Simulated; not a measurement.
Sb started on a H site next to a H vacancy in rocksalt NaH, 63 atoms, charge +1

Level of theory: DFT, PBEsol, PAW, plane waves.

Command:

```sh
dft run in.yaml --threads 8 --pin off --max-ram 118750MiB --runs-dir r --events-out ev --progress --plain --backend cuda --devices 0,
```

The input less its lattice and atoms:

```yaml
crystal:
  symmetry: { detect: false }
kpoints:
  mp_grid: { grid: [1, 1, 1], shift: [0.25, 0.25, 0.25] }
hamiltonian:
  xc: pbesol
total_charge: 1
scf:
  occupations: { method: fermi_dirac, width: 0.01 }
relax:
  f_tol: 0.03
  max_steps: 80
  escape_saddle: false
  adjacent_minimum: "off"
output:
  forces: true
  eigenvalues: true
  populations: true
  charged_corrections: { epsilon: 9 }
```

Start:

```
H Sb Na
1.0
     9.58553    0.00000    0.00000
     0.00000    9.58553    0.00000
     0.00000    0.00000    9.58553
H Sb Na
30 1 32
Direct
  0.25271 0.99906 0.99976
  0.25096 0.00305 0.49880
  0.24891 0.50006 0.00258
  0.75129 0.00140 0.00163
  0.75233 0.00213 0.49983
  0.74604 0.49797 0.00104
  0.74808 0.49951 0.50088
  0.00228 0.25278 0.00337
  0.00005 0.74944 0.99784
  0.99999 0.74784 0.50093
  0.49985 0.24943 0.99986
  0.50134 0.24822 0.49834
  0.50029 0.74844 0.99521
  0.50145 0.74886 0.49853
  0.00164 0.00114 0.25155
  0.00244 0.99963 0.75268
  0.99811 0.49934 0.24581
  0.99930 0.49827 0.74853
  0.49915 0.99766 0.24712
  0.50230 0.00121 0.75066
  0.50030 0.50362 0.25322
  0.50204 0.49873 0.74792
  0.25015 0.25153 0.25175
  0.25089 0.24953 0.74572
  0.25094 0.74770 0.24969
  0.24751 0.75111 0.74934
  0.74986 0.25019 0.25077
  0.74870 0.24888 0.74759
  0.75182 0.74501 0.24750
  0.74699 0.74889 0.75209
  0.25093 0.50049 0.50213
  0.00017 0.99688 0.99913
  0.00103 0.99990 0.49878
  0.99897 0.49715 0.00017
  0.00008 0.49776 0.50241
  0.50044 0.00053 0.00295
  0.49928 0.99955 0.49930
  0.49736 0.49885 0.99985
  0.50007 0.50044 0.49870
  0.24847 0.25129 0.00069
  0.25025 0.25138 0.50045
  0.24941 0.75184 0.99681
  0.25012 0.74929 0.50246
  0.74929 0.24965 0.99718
  0.74953 0.24958 0.50122
  0.74905 0.75659 0.00106
  0.74761 0.75237 0.50393
  0.24714 0.99914 0.24702
  0.25088 0.00037 0.75067
  0.24935 0.49969 0.25086
  0.25418 0.50140 0.75299
  0.74826 0.00117 0.24783
  0.75157 0.99944 0.75208
  0.75225 0.50542 0.24655
  0.75028 0.49969 0.75500
  0.99807 0.25007 0.24696
  0.00024 0.25056 0.74913
  0.99845 0.75204 0.25083
  0.00121 0.74842 0.75023
  0.50070 0.24786 0.25166
  0.50248 0.25172 0.75106
  0.49831 0.74909 0.25395
  0.49793 0.75063 0.75089
```

Steps:

```json
{"step": "start", "energy less the first (eV)": "0.000", "largest force component (eV/Å)": "3.443"}
{"step": "1", "energy less the first (eV)": "-2.670", "largest force component (eV/Å)": "1.511"}
{"step": "2", "energy less the first (eV)": "-3.702", "largest force component (eV/Å)": "0.405"}
{"step": "3", "energy less the first (eV)": "-4.000", "largest force component (eV/Å)": "0.367"}
{"step": "4", "energy less the first (eV)": "-4.168", "largest force component (eV/Å)": "0.317"}
{"step": "5", "energy less the first (eV)": "-4.345", "largest force component (eV/Å)": "0.306"}
{"step": "6", "energy less the first (eV)": "-4.524", "largest force component (eV/Å)": "0.298"}
{"step": "7", "energy less the first (eV)": "-4.683", "largest force component (eV/Å)": "0.241"}
{"step": "8", "energy less the first (eV)": "-4.854", "largest force component (eV/Å)": "0.193"}
{"step": "9", "energy less the first (eV)": "-5.175", "largest force component (eV/Å)": "0.470"}
{"step": "10", "energy less the first (eV)": "-5.509", "largest force component (eV/Å)": "0.518"}
{"step": "11", "energy less the first (eV)": "-5.781", "largest force component (eV/Å)": "0.385"}
{"step": "12", "energy less the first (eV)": "-5.944", "largest force component (eV/Å)": "0.243"}
{"step": "13", "energy less the first (eV)": "-6.046", "largest force component (eV/Å)": "0.313"}
{"step": "14", "energy less the first (eV)": "-6.115", "largest force component (eV/Å)": "0.207"}
{"step": "15", "energy less the first (eV)": "-6.214", "largest force component (eV/Å)": "0.113"}
{"step": "16", "energy less the first (eV)": "-6.252", "largest force component (eV/Å)": "0.068"}
{"step": "17", "energy less the first (eV)": "-6.261", "largest force component (eV/Å)": "0.097"}
{"step": "18", "energy less the first (eV)": "-6.268", "largest force component (eV/Å)": "0.144"}
{"step": "19", "energy less the first (eV)": "-6.271", "largest force component (eV/Å)": "0.011"}
{"step": "20", "energy less the first (eV)": "-6.271", "largest force component (eV/Å)": "0.011"}
{"step": "21", "energy less the first (eV)": "-6.271", "largest force component (eV/Å)": "0.018"}
```

A structure on the way, about -3.70 eV from the start:

```xyz
63
Lattice="9.5855 0.0000 0.0000 0.0000 9.5855 0.0000 0.0000 0.0000 9.5855" Properties=species:S:1:pos:R:3 pbc="T T T"
H     2.4015    0.0009    9.5828
H     2.3664    0.0069    4.7859
H     2.3874    4.7860    0.0093
H     7.2088    0.0203    0.0093
H     7.2461    0.0498    4.7915
H     7.1717    4.7716    0.0017
H     7.1869    4.7558    4.8009
H     0.0172    2.4120    0.0106
H     0.0052    7.1853    9.5732
H     9.5652    7.1963    4.8009
H     4.7862    2.4009    0.0014
H     4.8173    2.3620    4.7817
H     4.7882    7.1797    9.5583
H     4.8474    7.2380    4.7914
H     0.0172    0.0431    2.4460
H     0.0233    0.0379    7.1604
H     9.5434    4.7777    2.3509
H     9.5533    4.7683    7.2038
H     4.7879    9.5791    2.3906
H     4.8030    0.0170    7.1811
H     4.8135    4.8040    2.3959
H     4.8245    4.7778    7.2039
H     2.3858    2.3742    2.3836
H     2.3911    2.3691    7.1850
H     2.3891    7.2005    2.3777
H     2.3792    7.2194    7.2074
H     7.2265    2.4042    2.4442
H     7.2280    2.3976    7.1369
H     7.2087    7.1705    2.3935
H     7.1869    7.1843    7.1922
Sb    2.3217    4.7246    4.8083
Na    0.0093    9.5643    9.5790
Na    9.5599    9.4672    4.7885
Na    9.5372    4.7959    0.0012
Na    9.2162    4.8870    4.8007
Na    4.7876    0.0007    0.0122
Na    4.8326    9.5685    4.7893
Na    4.8235    4.7940    0.0094
Na    5.0707    4.8246    4.7852
Na    2.4027    2.3592    0.0053
Na    2.5090    2.0408    4.7868
Na    2.3975    7.2353    9.5754
Na    2.4259    7.4683    4.8069
Na    7.1759    2.4007    9.5751
Na    7.0687    2.3646    4.7969
Na    7.1766    7.2131    0.0041
Na    7.1633    7.2401    4.8149
Na    2.3951    9.5748    2.3319
Na    2.4164    9.5848    7.2446
Na    2.3843    4.7926    2.0897
Na    2.4269    4.8026    7.5219
Na    7.1744    9.5836    2.3849
Na    7.1891    9.5759    7.2037
Na    7.1892    4.8299    2.3288
Na    7.1763    4.8060    7.2657
Na    0.0114    2.4237    2.2894
Na    0.0310    2.4240    7.2814
Na    0.0020    7.1808    2.3979
Na    0.0144    7.1655    7.1935
Na    4.7866    2.4006    2.4011
Na    4.7952    2.4112    7.1933
Na    4.7713    7.1718    2.4260
Na    4.7770    7.1820    7.1809
```

End:

```
H Sb Na
1.0
     9.58553    0.00000    0.00000
     0.00000    9.58553    0.00000
     0.00000    0.00000    9.58553
H Sb Na
30 1 32
Cartesian
  2.4461 9.5082 0.0937
  2.4378 9.5215 4.8350
  2.4119 4.7659 0.0199
  7.2693 9.5675 0.0270
  7.2219 0.1612 4.8132
  7.2407 4.7868 9.4622
  6.8474 4.9512 4.6809
  0.0671 2.4141 0.0248
  0.0408 7.1775 9.4615
  9.4697 7.5704 4.6847
  4.9072 2.3919 0.0936
  4.8984 2.3960 4.8358
  4.8462 7.1447 0.0252
  4.6680 7.1956 4.8138
  0.0441 0.1520 2.3930
  0.0656 9.5475 7.2025
  9.5456 4.8690 2.1549
  0.4102 4.4205 6.9886
  4.8442 9.5704 2.4493
  4.9125 9.5042 7.2135
  4.6800 4.7840 2.3922
  4.8674 4.7678 7.1971
  2.4244 2.4128 2.4795
  2.6714 2.1645 7.4456
  2.3793 7.1712 2.4176
  2.4271 7.1226 7.2186
  7.2472 2.4510 2.4180
  7.2884 2.4074 7.2223
  7.2760 7.1358 2.4462
  7.2623 7.1552 7.1443
  0.7316 4.0873 5.2686
  0.0618 0.0007 0.0005
  0.0310 0.1082 4.7911
  0.0185 4.8115 0.0042
  8.6442 5.7749 3.8987
  4.8614 9.5553 0.0429
  4.8394 9.5781 4.8265
  4.8289 4.7695 9.5841
  4.7255 4.8015 4.7887
  2.5102 2.3219 0.0995
  2.7515 2.0832 4.9666
  2.4511 7.1631 9.5795
  2.2613 7.1995 4.8164
  7.2528 2.3792 9.5819
  7.2190 2.5715 4.8174
  7.2342 7.1814 9.5384
  6.9469 7.4675 4.9019
  2.4562 0.0105 2.4360
  2.5123 9.4838 7.2866
  2.3267 4.7913 2.3377
  2.6946 4.6702 7.4171
  7.2354 0.0596 2.4195
  7.2551 0.0230 7.2213
  6.9590 4.7017 2.1689
  7.1765 4.7783 7.0426
  0.0402 2.5043 2.3384
  0.1580 2.1347 7.4228
  0.1298 7.4575 2.1679
  0.0524 7.2397 7.0439
  4.8225 2.3764 2.4369
  4.9348 2.3206 7.2864
  4.7708 7.1796 2.4193
  4.8076 7.1605 7.2195
```

Self-consistency was reached.

Time: 20 s of wall time on one NVIDIA GB300 with 8 processor threads, on a host shared with other runs; peak host memory 1.8 GiB.

(1) How much energy did the relaxation gain, and which atom moved most?

The run had no spin, and a state with a moment may lie lower. The one k point has no symmetry partners, which can distort the end along one axis.

## Answers

(1) 6.27 eV in 21 steps, from a start with small random displacements; atom 31 (Sb) moved 1.87 Å, the median atom 0.11 Å (drift of the whole cell removed).
